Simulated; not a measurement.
## Notes on LaRh$_{2}$

```xyz
6
Lattice="0.0000 3.9962 3.9962 3.9962 0.0000 3.9962 3.9962 3.9962 0.0000" Properties=species:S:1:pos:R:3 pbc="T T T"
La    0.0000    0.0000    0.0000
La    1.9981    1.9981    1.9981
Rh    4.9953    4.9953    4.9953
Rh    4.9953    2.9972    2.9972
Rh    2.9972    2.9972    4.9953
Rh    2.9972    4.9953    2.9972
```

Method: PBE, no spin polarisation; PAW, plane waves to 420 eV, 7×7×7 Γ-centred mesh, fermi-dirac occupations (width 0.1 eV), atoms fixed.

Question: Is it stable against the elements?

Answer: -0.59 eV an atom against the elements' usual phases (free molecules for gases, crystals otherwise, with no correction for O₂ or N₂), so it is bound against them; other compounds may still compete. Relaxing would lower it.

Question: Describe some of the short contacts.

Answer: Rh–Rh at 2.83 Å: least valence density 0.29 e/Å³ and ELF 0.27 there. La–Rh at 3.31 Å: least valence density 0.15 e/Å³ and ELF 0.16 there. La–La at 3.46 Å: least valence density 0.09 e/Å³ and ELF 0.03 there. These are pseudo-fields; inside the PAW spheres they differ from the all-electron ones.

Question: Metal or insulator?

Answer: It is a metal, with about 3.6 states/eV a cell as the mean within 0.25 eV of the Fermi level, mostly Rh d (78 %) and La d (14 %).

Question: Which element gives electrons and which takes them?

Answer: Bader charges in e: La +1.35, Rh -0.68. In the mean La gives up most and Rh takes most.

Question: Is the cell too large or too small?

Answer: The pressure is -11.5 GPa (compression positive), so with the atoms held at these fractions the cell would first shrink.

Origin: a known structure type with other elements, at an estimated volume, so it need not be a known compound. Caveats: f levels without a U or exact exchange are poorly placed.

Cost: the run behind this (6 atoms in its input) took 43 s on one thread (processor not recorded). The program was a development build.
